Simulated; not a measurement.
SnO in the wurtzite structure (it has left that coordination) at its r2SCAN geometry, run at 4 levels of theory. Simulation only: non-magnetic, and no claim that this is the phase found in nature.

The r2SCAN input:
```yaml
crystal:
  lattice:
    - [3.298156332, 0.0, 0.0]
    - [-1.649078166, 2.8562871691, 0.0]
    - [0.0, 0.0, 9.2163701104]
  atoms:
    - { symbol: Sn, position: [0.3333333333, 0.6666666667, -0.0066374682] }
    - { symbol: Sn, position: [0.6666666667, 0.3333333333, 0.4933625318] }
    - { symbol: O, position: [0.3333333333, 0.6666666667, 0.3816374682] }
    - { symbol: O, position: [0.6666666667, 0.3333333333, 0.8816374682] }
kpoints:
  mp_grid: { grid: [12, 12, 4] }
  band_path:
    path:
      - [0.0, 0.0, 0.0]
      - [0.5, 0.0, 0.0]
      - [0.3333333333, 0.3333333333, 0.0]
      - [0.0, 0.0, 0.5]
      - [0.5, 0.0, 0.5]
      - [0.3333333333, 0.3333333333, 0.5]
      - [0.291667, 0.354167, 0.0]
    npoints: 1
hamiltonian:
  xc: r2scan
scf:
  occupations: { method: fixed }
  n_extra_bands: 5
output:
  forces: true
  stress: true
  eigenvalues: true
```

Main results, then, where recorded, the levels near the gap in eV from the Fermi energy (columns number the bands from 0), one row a point of the path (Γ, M, K, A, L, H, M–K (0.88)):
```
Crystal: 4 atoms, lattice volume = 86.823 Å³
Symmetry: 12 space group operations
Space group: P63mc (ITA 186)
```
```
Basis set: ecut = 500 eV, 2169 PW (Γ)
Bands: 25, of which v1, the nominal top of the filled ones, is band 20 counted from 1 (19 counted from 0)
k-points: 57 of 576 (time reversal used)
Free energy (F): -13213.147207 eV
Fermi energy:    5.967686 eV
--- Forces (eV/Å), atoms counted from 1 ---
  atom   1  Sn      0.00000      0.00000      0.00170
  atom   2  Sn      0.00000      0.00000      0.00170
  atom   3  O       0.00000      0.00000    -0.00160
  atom   4  O       0.00000      0.00000    -0.00160
--- Stress (GPa, compression-positive) ---
        0.013956       0.000000       0.000000
        0.000000       0.013956       0.000000
        0.000000       0.000000       0.013740
  P = ⅓ Tr σ = 0.0139 GPa (0.139 kbar)
```
```tsv
band_16	band_17	band_18	band_19	band_20	band_21	band_22
-2.837	-2.837	-2.291	-1.088	1.683	3.103	7.980
-3.677	-3.642	-0.799	-0.264	1.629	1.823	5.918
-3.495	-3.495	0.000	0.000	2.417	2.840	4.299
-2.845	-2.845	-1.734	-1.734	2.401	2.401	9.227
-3.659	-3.659	-0.584	-0.584	1.797	1.797	6.262
-3.484	-3.484	-0.030	-0.030	2.626	2.626	4.312
-3.543	-3.471	-0.085	0.027	2.410	2.813	4.353
```

With r2SCAN the valence top lies at M–K (0.88 of the way from M) and the conduction bottom at M, 1.60 eV higher; the smallest vertical gap, at M, is 1.89 eV.

r2SCANh. Against the first input these blocks differ (the band path and keys that only write files left aside):
```yaml
kpoints:
  mp_grid: { grid: [6, 6, 2] }
hamiltonian:
  xc: r2scanh
```

```
Basis set: ecut = 500 eV, 2169 PW (Γ)
Bands: 25, of which v1, the nominal top of the filled ones, is band 20 counted from 1 (19 counted from 0)
k-points: 14 of 72
hybrid outer 1: dexx = +9.538e-4 eV, tail = 2.04e-6 eV
hybrid outer 2: dexx = +1.464e-8 eV, tail = 3.52e-9 eV, Δε = 2.87e-4 eV, ΔF = 1.01e-3 eV/Å
Free energy (F): -13212.536318 eV
Fermi energy:    5.677994 eV
--- Forces (eV/Å), atoms counted from 1 ---
  atom   1  Sn      0.00000      0.00000    -0.17707
  atom   2  Sn      0.00000      0.00000    -0.17707
  atom   3  O       0.00000      0.00000      0.17700
  atom   4  O       0.00000      0.00000      0.17700
--- Stress (GPa, compression-positive) ---
       -0.885043       0.000000       0.000000
        0.000000      -0.885043       0.000000
        0.000000       0.000000      -0.543211
  P = ⅓ Tr σ = -0.7711 GPa (-7.711 kbar)
```
```tsv
band_16	band_17	band_18	band_19	band_20	band_21	band_22
-3.068	-3.068	-2.532	-1.247	2.185	3.684	8.558
-3.931	-3.895	-0.845	-0.295	2.081	2.290	6.547
-3.802	-3.802	0.000	0.000	2.911	3.356	4.845
-3.075	-3.075	-1.932	-1.932	2.939	2.939	9.873
-3.913	-3.913	-0.621	-0.621	2.257	2.257	6.897
-3.792	-3.792	-0.030	-0.030	3.130	3.130	4.862
-3.849	-3.778	-0.088	0.027	2.901	3.324	4.901
```

With r2SCANh the valence top lies at M–K (0.88 of the way from M) and the conduction bottom at M, 2.05 eV higher; the smallest vertical gap, at M, is 2.38 eV. The mean pressure at these positions is -0.8 GPa, compression counted positive. (The program warns that its thresholds are loose for a hybrid's stress.)

**Question.** In the first input these blocks are replaced (the band path and keys that only write files left aside):
```yaml
kpoints:
  mp_grid: { grid: [6, 6, 2] }
hamiltonian:
  xc: hse06
```
What comes out?

**Answer.**
```
Basis set: ecut = 420 eV, 1735 PW (Γ)
Bands: 25, of which v1, the nominal top of the filled ones, is band 20 counted from 1 (19 counted from 0)
k-points: 14 of 72
Exchange kernel: α = 0.2500, screened, ω = 0.2079 Å⁻¹, Wigner–Seitz truncation, v(0) = 1044.0145 eV·Å³, q-mesh 6×6×2
hybrid outer 1: dexx = +1.735e-2 eV, tail = 1.01e-4 eV
hybrid outer 2: dexx = +1.837e-6 eV, tail = 3.92e-8 eV, Δε = 3.54e-3 eV, ΔF = 2.85e-2 eV/Å
hybrid outer 3: dexx = +9.688e-10 eV, tail = 6.26e-10 eV, Δε = 5.06e-5 eV, ΔF = 1.68e-4 eV/Å
Free energy (F): -13189.437697 eV
Fermi energy:    5.748762 eV
--- Forces (eV/Å), atoms counted from 1 ---
  atom   1  Sn      0.00000      0.00000    -0.15800
  atom   2  Sn      0.00000      0.00000    -0.15800
  atom   3  O       0.00000      0.00000      0.15803
  atom   4  O       0.00000      0.00000      0.15803
--- Stress (GPa, compression-positive) ---
       -0.245734       0.000000       0.000000
        0.000000      -0.245734       0.000000
        0.000000       0.000000      -0.068452
  P = ⅓ Tr σ = -0.1866 GPa (-1.866 kbar)
```
```tsv
band_16	band_17	band_18	band_19	band_20	band_21	band_22
-3.260	-3.260	-2.725	-1.401	2.076	3.564	8.487
-4.147	-4.111	-0.873	-0.321	1.938	2.144	6.466
-4.097	-4.097	0.000	0.000	2.791	3.239	4.729
-3.267	-3.267	-2.103	-2.103	2.826	2.826	9.749
-4.129	-4.129	-0.647	-0.647	2.113	2.113	6.797
-4.087	-4.087	-0.029	-0.029	3.012	3.012	4.749
-4.141	-4.073	-0.089	0.024	2.782	3.207	4.786
```
The HSE06 gap is indirect, 1.91 eV (M–K (0.88 of the way from M) to M), below the direct gap of 2.26 eV at M. The mean stress, -0.2 GPa, is small, and the program warns that its thresholds are loose for a hybrid's stress.

HSE06+SOC. Against the first input these blocks differ (the band path and keys that only write files left aside):
```yaml
kpoints:
  mp_grid: { grid: [6, 6, 2] }
hamiltonian:
  xc: hse06
scf:
  occupations: { method: fixed }
  n_extra_bands: 10
magnetization:
  noncollinear: true
  spin_orbit: true
output:
  eigenvalues: true
```

```
Basis set: ecut = 420 eV, 1735 PW (Γ)
Bands: 50, of which v1, the nominal top of the filled ones, is band 40 counted from 1 (39 counted from 0)
k-points: 14 of 72
Exchange kernel: α = 0.2500, screened, ω = 0.2079 Å⁻¹, Wigner–Seitz truncation, v(0) = 1044.0145 eV·Å³, q-mesh 6×6×2
hybrid outer 1: dexx = +1.736e-2 eV, tail = 1.02e-4 eV
hybrid outer 2: dexx = +1.546e-6 eV, tail = 9.66e-8 eV, Δε = 3.46e-3 eV
Free energy (F): -13185.381785 eV
Fermi energy:    5.755714 eV
```
```tsv
band_32	band_33	band_34	band_35	band_36	band_37	band_38	band_39	band_40	band_41	band_42	band_43	band_44	band_45
-3.262	-3.262	-3.248	-3.248	-2.735	-2.735	-1.412	-1.412	2.054	2.054	3.532	3.532	8.469	8.469
-4.158	-4.158	-4.126	-4.126	-0.884	-0.884	-0.333	-0.333	1.926	1.926	2.130	2.130	6.446	6.446
-4.160	-4.132	-4.081	-4.081	-0.040	-0.005	-0.005	0.000	2.771	2.771	3.240	3.240	4.590	4.603
-3.255	-3.255	-3.255	-3.255	-2.114	-2.114	-2.114	-2.114	2.801	2.801	2.801	2.801	9.409	9.409
-4.143	-4.143	-4.143	-4.143	-0.658	-0.658	-0.658	-0.658	2.099	2.099	2.099	2.099	6.771	6.771
-4.136	-4.136	-4.071	-4.071	-0.049	-0.049	-0.034	-0.034	2.928	2.928	3.075	3.075	4.620	4.620
-4.184	-4.158	-4.077	-4.076	-0.122	-0.083	0.012	0.012	2.760	2.764	3.203	3.208	4.698	4.699
```

With HSE06+SOC the valence top lies at M–K (0.88 of the way from M) and the conduction bottom at M, 1.91 eV higher; the smallest vertical gap, at M, is 2.26 eV.

Small level splittings and stresses of the hybrids carry the error of their coarser meshes.

Totals of different functionals, or with and without spin-orbit coupling, can't be compared.

Only the levels marked +SOC include spin-orbit coupling.

Time and hardware: 7 timed runs behind this (inputs of 4 atoms) needed 9.7 s to 7.5 min of wall time each (median 86 s), on 2 threads of Arm Neoverse V1. Among them: r2SCAN single point, 16 s; r2SCAN relaxation, 58 s; HSE06 single point, 86 s; r2SCANh single point, 98 s. Launch command: `dft run input.yaml --threads 2 --pin off --max-ram 2211MiB --backend cpu --events-out ev --progress --plain --runs-dir out`. Each time covers all that its run computed. The hosts were shared, and the program was a development build.
